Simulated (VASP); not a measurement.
A run of VASP 6.6.1 is set up as follows.

Contents of INCAR:

```
PREC     = Accurate       # precision mode
ENCUT    = 520            # plane-wave cutoff, eV
EDIFF    = 1E-6           # SCF threshold, eV
ISMEAR   = -1             # smearing method
SIGMA    = 0.02           # smearing width, eV
LREAL    = Auto         
LASPH    = T              # aspherical terms in the spheres
NELM     = 150            # most SCF steps
ALGO     = Normal         # electronic algorithm
ISIF     = 2              # what is computed and relaxed
LWAVE    = F              # write WAVECAR
LCHARG   = F              # write CHGCAR
ISPIN    = 2              # spin polarisation
MAGMOM   = 0.54 0.55 0.55 0.55 0.54 0.54 0.54 0.54 0.55 0.55 0.55 0.55 0.54 0.55 0.55 0.55 # initial moments
LORBIT   = 11             # projections on sites
NBANDS   = 66             # bands
```

File KPOINTS:

```
regular mesh
0
Gamma
  1 1 1
```

Contents of POSCAR:

```
O
1.0
    7.8772940000      0.0000000000      0.0000000000
    0.0000000000      7.8772940000      0.0000000000
    0.0000000000      0.0000000000      7.8772940000
O
16
Direct
    0.4502561413      0.4387166456      0.8554841294
    0.4923264258      0.3220268280      0.7632189430
    0.2632249095      0.3749764830      0.5466851942
    0.2122556299      0.4952208208      0.4730177647
    0.4843414502      0.8501269598      0.2051085055
    0.4813074134      0.9554677025      0.0967210314
    0.7492039779      0.5096166272      0.7603626321
    0.8430940879      0.4003913019      0.7214533316
   -0.0539906217      0.2200247953      0.3516055133
   -0.0737182083      0.1359223104      0.2271465303
    0.8639515042      0.5893648250      0.0696812890
    0.8264386222      0.7245127578      0.1346020600
    0.8324178328      0.7566938596      0.5092738699
    0.7102058143      0.8517772728      0.4830719788
    0.2242775247      0.5542766336     -0.0105239185
    0.1243066464      0.4971758068     -0.1078416014
```

Potentials or basis: VASP PAW LDA potentials, release 64 (O).

The run is started by

```console
$ cat potpaw_LDA.64/O/POTCAR > POTCAR
$ mpirun -np 1 vasp_gam > vasp.out
```

Q: Estimate the pressure.

A: 2.2 GPa.

Q: Predict the site moments.

A: O +0.80, +0.81, +0.79 μB.

Forces in eV/Å, atoms in the order of the input:
```
O    0.269 -0.149 -0.087
O    0.157 -0.437 -0.044
O    1.073 -2.884  1.636
O   -1.309  2.932 -1.807
O    0.015 -1.854  1.880
O   -0.038  1.843 -1.907
O   -2.362  3.216  0.943
O    2.723 -3.099 -1.176
O    0.316  1.353  1.995
O   -0.329 -1.347 -1.973
O    0.027 -0.249  0.060
O   -0.113  0.336  0.161
O   -0.863  0.700 -0.214
O    0.920 -0.693  0.201
O    1.335  1.487  2.303
O   -1.823 -1.155 -1.971
```

Caveat: the standard files for N, O and F lose accuracy on very short bonds.

The LDA single point behind this (16 atoms in its input) needed 92 s on one MPI rank of Intel Xeon Platinum 8259CL (Skylake/Cascade Lake). The host was shared, so the time is rough.
